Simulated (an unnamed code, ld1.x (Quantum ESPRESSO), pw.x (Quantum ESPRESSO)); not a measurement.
Al (Z = 13): does the PAW potential hold in the solid?

Al, PAW, made with ld1.x (Quantum ESPRESSO) 7.5 (PBE, scalar-relativistic). Core [Ne], reference 3s2 3p1. Waves: 3s (bound): rcut 1.60, rcutus 1.95 bohr; 3s channel at 2.45 Ry: rcut 1.60, rcutus 1.95 bohr; 3p (bound): rcut 2.05, rcutus 2.65 bohr; 3p channel at 0.4 Ry: rcut 2.05, rcutus 2.65 bohr; 3d channel at 0.15 Ry: rcut 1.50, rcutus 2.00 bohr. Local part: all-electron potential smoothed inside 1.85 bohr (lloc = -1). Core correction: Bessel-smoothed model core, default radius (core density twice the valence density). Augmentation charge: PSQ, inside the norm-conserving radii.

Crystal test: bcc Al in pw.x 7.5, no spin, 14³ k-points, Fermi–Dirac smearing 0.01 Ry, cutoffs 40/320 Ry. The reference is all-electron LAPW (unnamed code) with the same functional, mesh and smearing; V0 and B0 come from Birch–Murnaghan fits to the pressures at five volumes. Errors are pseudo minus all-electron; Δ is the rms difference of the E(V) curves that follow from these fits, minima aligned, over ±6 % about the mean V0. Mesh and smearing are coarse, so the numbers serve the comparison and aren't converged zero-temperature values; the lattice is a test structure that the element need not adopt.

All-electron: a0 = 3.237 Å (V0 = 16.96 Å³/atom), B0 = 68.4 GPa.

How far does the potential miss the all-electron equation of state?

mean pressure error (GPa): +0.09; a0 (Å): 3.239; a0 error (%): +0.04; B0 error (%): +0.5; Δ (meV/atom): 0.3.

| V (Å³/atom) | P all-electron (GPa) | P pseudo (GPa) |
| --- | --- | --- |
| 16.098 | 4.02 | 4.14 |
| 16.521 | 1.91 | 2.01 |
| 16.945 | 0.07 | 0.16 |
| 17.369 | -1.53 | -1.47 |
| 17.792 | -2.94 | -2.89 |

At the middle volume, how do free energy and pressure move when the wave cutoff is lowered (ecutrho held at 320 Ry)?

```tsv
cutoff (Ry)	shift of F (meV/atom)	shift of P (GPa)
18	+4.3	-0.08
24	+0.7	-0.00
32	+0.3	-0.00
```

The run at the middle volume (104 k-points, 5 iterations) took about 7.1 s on one core of a shared host (Neoverse-V1, 32 threads, 247 GiB, load 25).
